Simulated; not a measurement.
The system is CrN.

```
Cr N
1.0
     2.60648    2.60648    0.00000
    -2.60648    2.60648    0.00000
     0.00000    0.00000    2.60648
Cr N
2 2
Direct
  0.00000 0.00000 0.00000
  0.50000 0.50000 0.00000
  0.50000 0.00000 0.50000
  0.00000 0.50000 0.50000
```

The cell comes from a database or a generator and needn't be the stable form of this composition.

The cell isn't the ideal one: another cell of the same crystal, with 4 atoms.

Base run:

* Program: an electronic-structure code
* Functional: PBEsol
* Potentials or basis: built-in PAW
* Cutoff: 420 eV
* Density cutoff: 1680 eV
* k mesh: 5 × 5 × 7
* Occupations: gaussian, width 0.05 eV
* Spin: collinear spin, antiferromagnetic start
* Starting moments: [3.0, -3.0, 0.0, 0.0] μB
* Hubbard terms: Cr d U = 2 eV

Its results: band gap on the k mesh none (metal or under the smearing width); pressure -9.1 GPa; net moment 0.00 μB per cell; site moments Cr +2.60, -2.60; N -0.00 μB.

Problem. The run is repeated on the same cell with these changes: hubbard terms from Cr d U = 2 eV to Cr d U = 4 eV. What comes out?

Solution. Band gap on the k mesh none (metal or under the smearing width); pressure 4.4 GPa; net moment 0.00 μB per cell; site moments Cr +2.94, -2.94; N +0.00 μB.

Caveats: the magnetic or orbital state may not be the lowest; the PAW data sets come from PBE, with cores solved anew for the run's functional, which leaves a small shift of forces and pressure.

Not every run made on this cell is shown here.

Run times: of two timed runs behind this (PBEsol+U single point; inputs of 4 atoms), the shorter needed 5.9 s of wall time and the longer 6.3 s, on 2 threads of Intel Xeon at 2.7 GHz. Launch command: `dft run input.yaml --threads 2 --pin off --max-ram 5632MiB --backend cpu --events-out ev --progress --plain --runs-dir out`. The hosts were shared with other jobs. The program was a development build.
